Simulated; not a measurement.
A plane-wave DFT run (scalar-relativistic PAW potentials unless the input names others): input and command.

```yaml
crystal:
  lattice:
    - [3.304511122, 0.0, 0.0]
    - [-1.652255561, 2.8617905788, 0.0]
    - [0.0, 0.0, 7.9327721268]
  atoms:
    - { symbol: Hf, position: [0.0, 0.0, 0.0] }
    - { symbol: Hf, position: [0.3333333333, 0.6666666667, 0.6782606014] }
    - { symbol: Hf, position: [0.6666666667, 0.3333333333, 0.3217393986] }
    - { symbol: C, position: [0.3333333333, 0.6666666667, 0.1739047236] }
    - { symbol: C, position: [0.6666666667, 0.3333333333, 0.8260952764] }
basis:
  ecutwfc: 420
kpoints:
  mp_grid: { grid: [12, 12, 6], kspacing: 0.3 }
hamiltonian:
  xc: pbe
scf:
  occupations: { method: gaussian, width: 0.1 }
  max_iter: 75
output:
  forces: true
  eigenvalues: true
  stress: true
```

```bash
dft run input.yaml --threads 1 --pin off --max-ram 2560MiB --backend cpu --events-out ev --progress --plain --runs-dir out
```

**Question.** What will the program do with this input?

**Answer.** The program refuses it, because of a mesh typed together with a spacing (kpoints.mp_grid.kspacing: not typed → 0.3). Without that key it is accepted.

Abridged log:
```
Error: invalid value for `kpoints.mp_grid.kspacing`: mutually exclusive with `grid` — set one or the other
```